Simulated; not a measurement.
7 guesses for Sc3SiF and where they end

Computed with DFT PBE, scalar-relativistic, plane waves, PAW. Settings: cutoff 420 eV, Γ-centred meshes spaced at most about 0.3 Å⁻¹, and about 0.25 Å⁻¹ or finer for metals (2π included), Gaussian smearing. No spin polarisation in the final relaxations.

Each guess was relaxed in cell and atoms at zero pressure, within the symmetry of its start. Temperature and zero-point effects are left out. Coordination counts Sc or Si atoms around F (for each partner element, those within 1.25 times its shortest distance or 1.15 times the sum of covalent radii, where it is the nearest in units of that sum or under 1.3; a plus sign parts groups by distance over the sum of covalent radii; the shortest distance is added where it exceeds 1.18 times the sum of covalent radii).

| guess | made from | start group | V start (Å³/atom) | end group | V end (Å³/atom) | coordination at the end | gap on mesh (eV) | E over the lowest end (meV/atom) |
| --- | --- | --- | --- | --- | --- | --- | --- | --- |
| 1 | Ho3AlN type | Pm-3m | 17.3 | ? | ? | ? | ? | ? |
| 2 | GaNi3As type | P-6m2 | 15.0 | P-6m2 | 21.6 | F 3 | 0 | 331 |
| 3 | random cell | P6/mmm | 17.3 | P6/mmm | 21.6 | F 2+6 | 0 | 1230 |
| 4 | random cell | P4mm | 16.7 | P4mm | 26.0 | F 4 | 0 | 495 |
| 5 | random cell | Pm-3m | 20.1 | Pm-3m (antiperovskite) | 25.9 | F 12 from 3.6 Å | 0 | 991 |
| 6 | random cell | P-62m | 19.7 | P-62m | 24.4 | F 3+2 | 0 | 1125 |
| 7 | TlCoCl3 type | P6_3/mmc | 15.5 | P6_3/mmc | 16.6 | F 6 | 0 | 0 |

Guess 1 as it starts:

```
Sc Si F
1.0
     4.41913    0.00000    0.00000
     0.00000    4.41913    0.00000
     0.00000    0.00000    4.41913
Sc Si F
3 1 1
Cartesian
  2.2096 2.2096 0.0000
  2.2096 0.0000 2.2096
  0.0000 2.2096 2.2096
  0.0000 0.0000 0.0000
  2.2096 2.2096 2.2096
```

Q: Predict the end of this guess and its energy over the lowest end.

A: It ends in the antiperovskite type, space group Pm-3m (No. 221), with a = 4.388 Å, 16.9 Å³/atom and no gap; its coordination is F 6. It lies 184 meV/atom over the lowest end, above guess 7 and below guess 2. Counting Sc or Si atoms around F, this end and the lowest (guess 7) both have F 6.

```cif
data_structure
_symmetry_space_group_name_H-M 'P 1'
_symmetry_Int_Tables_number 1
_cell_length_a 4.3881
_cell_length_b 4.3881
_cell_length_c 4.3881
_cell_angle_alpha 90.000
_cell_angle_beta 90.000
_cell_angle_gamma 90.000
_cell_volume 84.50
loop_
_atom_site_label
_atom_site_type_symbol
_atom_site_fract_x
_atom_site_fract_y
_atom_site_fract_z
_atom_site_occupancy
Sc1 Sc 0.50000 0.50000 0.00000 1
Sc2 Sc 0.50000 0.00000 0.50000 1
Sc3 Sc 0.00000 0.50000 0.50000 1
Si1 Si 0.00000 0.00000 0.00000 1
F1 F 0.50000 0.50000 0.50000 1
```

Energies over the elements count from the elements' standard structures at the same level (F₂ as a molecule), with no fitted energy shifts.

Q: Is the lowest end bound against the elements?

A: Yes: its formation energy is −1.18 eV/atom. Whether it is stable depends on the other phases of the system, which aren't compared here.

Cells relaxed within their symmetry can be saddle points; a later kick test found a lower structure for Sc3SiF Pm-3m. A lower structure may well exist outside this small set. Some types were kept out of the candidates beforehand, so the set may lack a known form.

Cost: 7 of the runs behind this (PBE cell relaxation; inputs of 5 to 10 atoms) needed 17 to 94 s of wall time each (median 82 s), on one thread of Intel Xeon at 2.7 GHz. Launch command: `dft run input.yaml --threads 1 --pin off --max-ram 2560MiB --backend cpu --events-out ev --progress --plain --runs-dir out`. The hosts were shared, and the program was a development build.
